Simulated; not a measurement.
**Two states of Cs2CrF5**

```
F Cr Cs
1.0
    -0.12753    4.21356    4.51117
     4.13271   -0.03658    4.42021
     4.38302    4.37292   -0.28689
F Cr Cs
5 1 2
Cartesian
  1.5245 4.2046 4.2833
  4.1094 1.8146 4.1770
  6.7559 4.5304 4.0321
  4.2036 6.9347 4.1218
  4.3739 4.3380 1.4831
  4.1593 0.2337 4.4583
  2.0222 2.1394 2.0160
  6.4479 6.4592 6.7043
```

Method: PBE, with U = 4.87 eV and J = 0.88 eV on Cr d (all-electron-ortho-atomic projectors); PAW, plane waves to 420 eV, 4×4×4 (shifted by 0.5, 0.5, 0.5 steps) mesh, fermi-dirac occupations (width 0.1 eV), atoms fixed. The cell carries a charge of +1 e on a uniform background.

State A: Cr6 up (collinear spin). State B: no moments (no spin polarisation).

Question: Which state is lower, and how do they differ?

Answer: State A is lower by 260.4 meV an atom at zero smearing; in free energy at this smearing B lies +255.3 meV an atom from A.

```
state  free energy (meV/atom)  largest moment in a small sphere (μB)  net moment (μB/cell)  gap on mesh (eV)  pressure (GPa)  largest force (eV/Å)
    A                     0.0                                   1.36                  2.00              1.96             n/a                  8.06
    B                   255.3                                   0.00                  0.00              0.52             n/a                  7.31
```

Origin: a cell with a point defect, so it need not be a known compound. Caveats: the exchange-correlation potential is rough where the density is thin; an odd or shifted mesh can miss the band edges, so this level's true gap may be smaller; atoms or cell far from equilibrium; charged cell with a uniform background.

Time and hardware: of two timed runs behind this (inputs of 8 atoms), the shorter took 1.9 min of wall time and the longer 2.6 min, on one thread (processor not recorded). The program was a development build.
